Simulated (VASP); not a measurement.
# RbBr: optical spectrum of independent particles, by functional and spin-orbit coupling

RbBr, Pm-3m (no. 221), 2 atoms in the cell.

| Functional | Spin-orbit coupling | ε at zero frequency, electronic | Refractive index at 633 nm | Refractive index at 1064 nm | Direct gap on the mesh (eV) |
|---|---|---|---|---|---|
| PBE | no | 3.13 | 1.81 | 1.78 | 4.24 |
| LDA | no | 3.28 | 1.86 | 1.83 | 3.85 |
| PBEsol | no | 3.20 | 1.83 | 1.80 | 4.06 |
| r2SCAN | no | 2.88 | 1.73 | 1.71 | 4.99 |
| TPSS | no | 3.01 | 1.77 | 1.75 | 4.61 |
| PBE | yes | 3.14 | 1.81 | 1.78 | 4.07 |

Limits: this is another structure than the stable one of the compound; the pull between electron and hole is left out; the onset follows the functional's gap, which semilocal functionals usually make too small.

## Input of the first row

INCAR:
```
SYSTEM = RbBr
  ALGO = Normal
  CSHIFT = 0.1
  EDIFF = 1E-7
  ENCUT = 260
  GGA = PE
  ISMEAR = 0
  KPAR = 4
  LASPH = .True.
  LCHARG = .False.
  LOPTICS = .True.
  LWAVE = .True.
  NBANDS = 24
  NEDOS = 2000
  PREC = Accurate
  SIGMA = 0.02
```

KPOINTS:
```
k-points
0
Gamma
  8 8 8
```

POSCAR:
```
RbBr
1.0
    4.1260773000      0.0000000000      0.0000000000
    0.0000000000      4.1260773000      0.0000000000
    0.0000000000      0.0000000000      4.1260773000
Rb Br
1 1
Direct
    0.0000000000      0.0000000000      0.0000000000
    0.5000000000      0.5000000000      0.5000000000
```

Commands:
```
cat potpaw_PBE.64/Rb_sv/POTCAR potpaw_PBE.64/Br/POTCAR > POTCAR
mpirun -np 4 vasp_std > vasp.out
```

Changes of the last row against the first:
```
- NBANDS = 24
+ NBANDS = 48
+ LSORBIT = True
+ MAGMOM = 6*0
+ GGA_COMPAT = False
- mpirun -np 4 vasp_std > vasp.out
+ mpirun -np 4 vasp_ncl > vasp.out
```

VASP 6.6.1 took 5.1 s on 4 cores (Intel Xeon 6975P-C (Granite Rapids)), a shared host.
